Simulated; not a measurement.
All numbers below come from DFT PBE, scalar-relativistic, plane waves, PAW. Settings: cutoff 420 eV, Γ-centred meshes spaced at most about 0.3 Å⁻¹, and about 0.25 Å⁻¹ or finer for metals (2π included), Gaussian smearing. No spin polarisation.

Each guess is relaxed in cell and atoms at zero pressure, on a coarse mesh first where it starts far from rest and then on a converged one. The steps can't lower the symmetry of the start, but it can rise. Energies are static (0 K, no zero-point motion).

Two unrelaxed guesses for ZrAl2N3:

A.

```xyz
6
Lattice="-1.6698 1.6698 7.0842 1.6698 -1.6698 7.0842 1.6698 1.6698 -7.0842" Properties=species:S:1:pos:R:3 pbc="T T T"
Zr    0.0000    0.0000    0.0000
Al    0.0000    0.0000    9.4457
Al    0.0000    0.0000    4.7228
N     0.0000    0.0000   11.8070
N     0.0000    0.0000    7.0842
N     0.0000    0.0000    2.3615
```

B.

```xyz
6
Lattice="3.3395 0.0000 0.0000 -1.6698 2.8921 0.0000 0.0000 0.0000 8.1802" Properties=species:S:1:pos:R:3 pbc="T T T"
Zr    0.0000    0.0000    0.0000
Al    0.0000    1.9281    5.4535
Al    1.6698    0.9640    2.7267
N     1.6698    0.9640    6.8168
N     0.0000    0.0000    4.0901
N     0.0000    1.9281    1.3634
```

Task: Which guess leads to the lower structure, and by how much?

Result: B ends lower, by 120 meV/atom. A: I4/mmm at 13.2 Å³/atom → I4/mmm at 10.1 Å³/atom; B: P-3m1 at 13.2 Å³/atom → P-3m1 at 9.8 Å³/atom. Counting N atoms around Al and Zr (those within 1.25 times the shortest such distance or 1.15 times the sum of covalent radii; a plus sign parts nearer from farther groups), the end of A has Zr 6, Al 1+5 and the end of B has Zr 6, Al 6. End of A. Conventional cell: a = 3.072 Å, c = 12.846 Å. Zr is surrounded by 6 N at 2.17–2.26 Å, 4 Zr at 3.07 Å and 8 Al at 3.10 Å; around Al lie 1 N at 1.95 Å, 5 N at 2.17–2.21 Å, 8 Al at 2.96–3.07 Å and 4 Zr at 3.10 Å; N on a site of symmetry 4mm is surrounded by 1 Al at 1.95 Å, 4 Al at 2.17 Å and 1 Zr at 2.26 Å; 1 more site not described. End of B. Conventional cell: a = 2.993 Å, c = 7.543 Å. Zr is surrounded by 6 N at 2.27 Å, 6 Zr at 2.99 Å and 6 Al at 3.12 Å; Al has 6 N at 2.06–2.09 Å, 9 Al at 2.92–2.99 Å and 3 Zr at 3.12 Å; around N on a site of symmetry -3m lie 6 Al at 2.09 Å; 1 more site not described.

Ends held by symmetry can be saddle points. A magnetic state wasn't ruled out in cells without spin, among them P-3m1, I4/mmm.
